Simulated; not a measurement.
**CoSn3: magnetic order and moments**

An exercise on one series of results from a longer session: the logs are not shown, and one member is left open.

Computed with an electronic-structure code (DFT PBE, scalar-relativistic, plane waves, PAW, unless a step's input says otherwise).

2 further runs of the same task are left out: 2 set aside as unsound or not needed.

**The system as given**

The structure is cubic, space group Fm-3m (No. 225). Conventional cell: a = 7.098 Å, b = 7.098 Å, c = 7.098 Å, α = 90.00°, β = 90.00°, γ = 90.00°. Around Sn (site symmetry -43m) lie 4 Sn at 3.07 Å and 4 Co at 3.07 Å. Around Sn (site symmetry m-3m) lie 8 Sn at 3.07 Å. Around Co (site symmetry m-3m) lie 8 Sn at 3.07 Å.

Structure file:

```
CELL_PARAMETERS angstrom
0.00000 3.54920 3.54920
3.54920 0.00000 3.54920
3.54920 3.54920 0.00000
ATOMIC_POSITIONS crystal
Sn 0.25000 0.25000 0.25000
Sn 0.75000 0.75000 0.75000
Sn 0.50000 0.50000 0.50000
Co 0.00000 0.00000 0.00000
```

It is the result of an earlier relaxation at this level (volume 22.35 Å³/atom; gap on the mesh: none (metal), site moments up to 1.2 μB).

This is a hypothetical structure, made by putting the elements on a prototype's sites.

The first run:

Input file input.yaml:

```yaml
crystal:
  lattice:
    - [0.0, 3.54919659, 3.54919659]
    - [3.54919659, 0.0, 3.54919659]
    - [3.54919659, 3.54919659, 0.0]
  atoms:
    - { symbol: Sn, position: [0.25, 0.25, 0.25] }
    - { symbol: Sn, position: [0.75, 0.75, 0.75] }
    - { symbol: Sn, position: [0.5, 0.5, 0.5] }
    - { symbol: Co, position: [0.0, 0.0, 0.0] }
basis:
  ecutwfc: 420
kpoints:
  mp_grid: { grid: [10, 10, 10] }
hamiltonian:
  xc: pbe
scf:
  occupations: { method: gaussian, width: 0.1 }
  lower_state_search: "off"
output:
  forces: true
  stress: true
  eigenvalues: true
```

Launch:

```bash
dft run input.yaml --threads 1 --pin off --max-ram 2560MiB --backend cpu --events-out ev --progress --plain --runs-dir out
```

Among the steps run: Magnetic start: no spin polarisation; Magnetic start: ferromagnetic; Start: large parallel starting moments; Start: antiferromagnetic, doubled cell, propagation vector (0, 0, 1/2); Magnetic start: antiferromagnetic, doubled cell, propagation vector (0, 1/2, 1/2); Magnetic start: small parallel starting moments.

One table of the session follows, with a row left open; its other results are not shown here.

It belongs to the step «The magnetic starts in order of energy». 

```
                                                            start  energy above the lowest (meV/atom)  pressure (GPa)
  antiferromagnetic, doubled cell, propagation vector (0, 0, 1/2)                                0.00             0.1
                                                    ferromagnetic                                0.40             0.0
                                  large parallel starting moments                                0.40             0.0
                                  small parallel starting moments                                0.40             0.0
antiferromagnetic, doubled cell, propagation vector (0, 1/2, 1/2)                                   ?               ?
                                                          no spin                                14.1            -1.1
```

**Question.** Estimate the row for antiferromagnetic, doubled cell, propagation vector (0, 1/2, 1/2).

**Answer.** energy above the lowest (meV/atom): 3.37; pressure (GPa): 0.2. In the column «energy above the lowest (meV/atom)» it lies between small parallel starting moments (0.40) and no spin (14.1).

To keep in mind: Only these starts were tried, so a lower state is not ruled out.

Wall time of the runs, where recorded: PBE single point (6 runs, 4 to 8 atoms), 24 s to 5.8 min each; PBE cell relaxation (4 atoms), 4.4 min. They ran on one thread of AMD EPYC (Zen 3). This isn't a like-for-like benchmark. The hosts were shared, and the program was a development build.
